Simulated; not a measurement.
I need a comparison of enthalpies under pressure of two structures of TlI. Use the Python package of the program (0.2.0). Settings (first run): PBEsol, PAW, cutoff 510 eV, 4×4×4 k-points, Fermi-Dirac smearing of 0.02 eV.

`transition_tli.py`
```python
"""Enthalpies of two structures of TlI under pressure."""

import warnings

import dft as az
import numpy as np
from tabulate import tabulate

XC = "pbesol"
CUTOFF = 510
KSPACING = 0.4
SMEARING = "fermi_dirac"
SMEARING_WIDTH = 0.02


def zincblende(a_site, b_site, a):
    return (
        az.Lattice.fcc(a)
        .space_group(216)
        .atom(a_site, [0, 0, 0])
        .atom(b_site, [0.25, 0.25, 0.25])
        .primitive()
    )


def cscl(first, second, a):
    return (
        az.Lattice.cubic(a)
        .space_group(221)
        .atom(first, [0, 0, 0])
        .atom(second, [0.5, 0.5, 0.5])
    )


def ground_state(name, crystal, pressure=0.0):
    calc = (
        crystal.calculation()
        .functional(XC)
        .basis(CUTOFF)
        .kpoints(spacing=KSPACING)
        .occupations(SMEARING, width=SMEARING_WIDTH)
    )
    calc = calc.relax(force_tolerance=0.03, cell=True, pressure=pressure)
    return calc.run()


def volume_per_atom(outcome):
    return abs(np.linalg.det(outcome.lattice.cell_ang)) / len(outcome.lattice.sites)


def main() -> None:
    warnings.simplefilter("ignore", az.DeckWarning)

    phases = {}
    phases["zincblende"] = zincblende("Tl", "I", 7.29)
    phases["CsCl"] = cscl("Tl", "I", 4.2)

    # enthalpy per atom at each pressure
    pressures = [0, 20, 40, 60]
    enthalpy, volume = {name: [] for name in phases}, {name: [] for name in phases}
    for p in pressures:
        for name, crystal in phases.items():
            o = ground_state(name, crystal, pressure=p)
            volume[name].append(volume_per_atom(o))
            enthalpy[name].append(o.report["energy_sigma0_ev"] / len(o.lattice.sites) + p * volume[name][-1] / 160.21766)
    gap = np.array(enthalpy["CsCl"]) - np.array(enthalpy["zincblende"])
    rows = [(p, va, vb, 1000 * d) for p, va, vb, d in zip(pressures, volume["zincblende"], volume["CsCl"], gap)]
    print(tabulate(rows, headers=["P (GPa)", "V zincblende (A^3/atom)", "V CsCl (A^3/atom)", "H(CsCl) - H(zincblende) (meV/atom)"], floatfmt=".4f", tablefmt="simple"))
    crossings = [p0 - g0 * (p1 - p0) / (g1 - g0) for p0, p1, g0, g1 in zip(pressures, pressures[1:], gap, gap[1:]) if g0 * g1 < 0]
    print("crossing near", [round(float(p), 1) for p in crossings], "GPa") if crossings else print("no crossing in this range")


if __name__ == "__main__":
    main()
```

Output of `python transition_tli.py`:
```text
  P (GPa)    V zincblende (A^3/atom)    V CsCl (A^3/atom)    H(CsCl) - H(zincblende) (meV/atom)
---------  -------------------------  -------------------  ------------------------------------
        0                    57.8187              35.6726                             -109.7393
       20                    34.0238              24.5512                            -1717.2214
       40                    27.7700              21.4510                            -2667.3773
       60                    24.8170              19.6134                            -3380.2054
no crossing in this range
```

Notes:
- Total energies depend on the potentials; only differences at equal settings carry meaning.
- At a fixed pressure a relaxation lowers the enthalpy F + PV, while F alone can rise.
- For the metals among these phases the mesh is modest: differences between phases can be off by up to 40 meV an atom.
- Spin-orbit coupling, which matters for elements this heavy, is left out.
- Only these two structures are compared, at zero temperature and with their symmetry kept; either may be hypothetical, and another phase may be lower than both. Differences under about 40 meV an atom lie within the error of mesh and functional.
- The cells are prototypes set up for this calculation and needn't exist.
- Timing: 57 s on 1 thread of Intel(R) Xeon(R) 6975P-C (Granite Rapids), on a shared host, peak memory 0.5 GiB.

(Lines on the test bed's own set-up are left out of the output.)
